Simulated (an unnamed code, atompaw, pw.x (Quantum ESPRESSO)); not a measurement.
**From atom to crystal: PAW (atompaw) potential for Si**

atompaw 4.2.0.5 input, output lines left out:

```
Si 14
LDA-PW scalarrelativistic loggrid 1500 logderivrange -3 5 201
3 3 0 0 0 0
3 1 2
0 0 0
c
c
v
c
v
2
2.40 1.80 1.60 1.25
y
1.3
n
y
0.35
n
y
0.4
y
1.65
n
custom polynom vanderbiltortho sinc
bessel
2.05
2.40
2.40
2.40
2.40
1.85
```

Atomic tests: cutoffs needed: 8 Ry and 12 Ry (the cutoffs (Ry, on a coarse ladder) from which the occupation-weighted sum of valence levels, in a spherical-Bessel basis at the reference potential, stays within 10 and 1 mRy of its value at 400 Ry); ghost test: no extra level below or beside the all-electron valence levels (s, p, d, f tested) (spherical-Bessel basis up to 400 Ry, 20 bohr box); lowest eigenvalue of the overlap operator: 0.26 (s channel).

Crystal test: bcc Si in pw.x 7.5, no spin, 15³ k-points, Fermi–Dirac smearing 0.01 Ry, cutoffs 40/400 Ry. The reference is all-electron LAPW (unnamed code) with the same functional, mesh and smearing; V0 and B0 come from Birch–Murnaghan fits to the pressures at five volumes. Errors are pseudo minus all-electron; Δ is the rms difference of the E(V) curves that follow from these fits, minima aligned, over ±6 % about the mean V0. Mesh and smearing are coarse, so the numbers serve the comparison and aren't converged zero-temperature values; the lattice is a test structure that the element need not adopt.

All-electron: a0 = 3.045 Å (V0 = 14.12 Å³/atom), B0 = 101.1 GPa.

Question: How far does the potential miss the all-electron equation of state?

Answer: mean pressure error (GPa): +0.16; a0 (Å): 3.047; a0 error (%): +0.05; B0 error (%): +0.2; Δ (meV/atom): 0.5.

```
V (Å³/atom)  P all-electron (GPa)  P pseudo (GPa)
     13.383                  6.06            6.27
     13.735                  2.95            3.13
     14.087                  0.22            0.38
     14.439                 -2.17           -2.03
     14.791                 -4.26           -4.15
```

Question: At the middle volume, how do free energy and pressure move when the wave cutoff is lowered (ecutrho held at 400 Ry)?

Answer:

| cutoff (Ry) | shift of F (meV/atom) | shift of P (GPa) |
| --- | --- | --- |
| 18 | +11.2 | +0.07 |
| 24 | +2.4 | -0.10 |
| 32 | +0.3 | +0.02 |

The run at the middle volume (120 k-points, 6 iterations) took about 5.1 s on one core of a shared host (Intel(R) Xeon(R) 6975P-C, 192 threads, 756 GiB, load 87).
